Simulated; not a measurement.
The calculation used DFT PBE, scalar-relativistic, plane waves, PAW. All cells share a 420 eV cutoff and Γ-centred k meshes spaced at most about 0.3 Å⁻¹ (2π included). No spin polarisation.

All energies are static (0 K, no zero-point motion).

Two forms of AlGaN2 were relaxed alike.

A.

```cif
data_structure
_symmetry_space_group_name_H-M 'P3m1'
_symmetry_Int_Tables_number 156
_cell_length_a 3.1722
_cell_length_b 3.1722
_cell_length_c 5.1428
_cell_angle_alpha 90.000
_cell_angle_beta 90.000
_cell_angle_gamma 120.000
_cell_volume 44.82
loop_
_atom_site_label
_atom_site_type_symbol
_atom_site_symmetry_multiplicity
_atom_site_Wyckoff_symbol
_atom_site_fract_x
_atom_site_fract_y
_atom_site_fract_z
_atom_site_occupancy
Al1 Al 1 a 0.00000 0.00000 0.99985 1
Ga1 Ga 1 b 0.33333 0.66667 0.50188 1
N1 N 1 a 0.00000 0.00000 0.37090 1
N2 N 1 b 0.33333 0.66667 0.88738 1
```

B.

```cif
data_structure
_symmetry_space_group_name_H-M 'I-42d'
_symmetry_Int_Tables_number 122
_cell_length_a 4.4726
_cell_length_b 4.4726
_cell_length_c 8.9547
_cell_angle_alpha 90.000
_cell_angle_beta 90.000
_cell_angle_gamma 90.000
_cell_volume 179.13
loop_
_atom_site_label
_atom_site_type_symbol
_atom_site_symmetry_multiplicity
_atom_site_Wyckoff_symbol
_atom_site_fract_x
_atom_site_fract_y
_atom_site_fract_z
_atom_site_occupancy
Al1 Al 4 a 0.00000 0.00000 0.00000 1
Ga1 Ga 4 b 0.50000 0.00000 0.25000 1
N1 N 8 d 0.76349 0.25000 0.12500 1
```

Question: Which would you expect to be lower, and how large is the difference?

Answer: A is lower, by 4 meV/atom. A has Al and Ga ordered on wurtzite sites, space group P3m1 (No. 156), 11.2 Å³/atom and a gap of 2.69 eV on its mesh; B has the chalcopyrite type, space group I-42d (No. 122), 11.2 Å³/atom and a gap of 2.71 eV. In A, Al is surrounded by 4 N at 1.91–1.92 Å; around Ga lie 4 N at 1.95–1.98 Å; N on its first site is surrounded by 1 Al at 1.91 Å and 3 Ga at 1.95 Å; 1 more site not described. In B, Al is surrounded by 4 N at 1.90 Å; Ga is surrounded by 4 N at 1.97 Å; around N lie 2 Al at 1.90 Å and 2 Ga at 1.97 Å. Origin: A, reached from a Materials Project cell, among other starts; B, invented. The lowest form computed isn't among them: it has Al and Ga ordered on wurtzite sites, space group Pna2_1 (No. 33), 11.2 Å³/atom and lies 6 meV/atom below the best shown.

Kohn–Sham gaps at this level usually fall short of measured ones. Cells relaxed within their symmetry can be saddle points. Some structure types and database cells were kept out of the candidates from the start, so a known form may be missing.
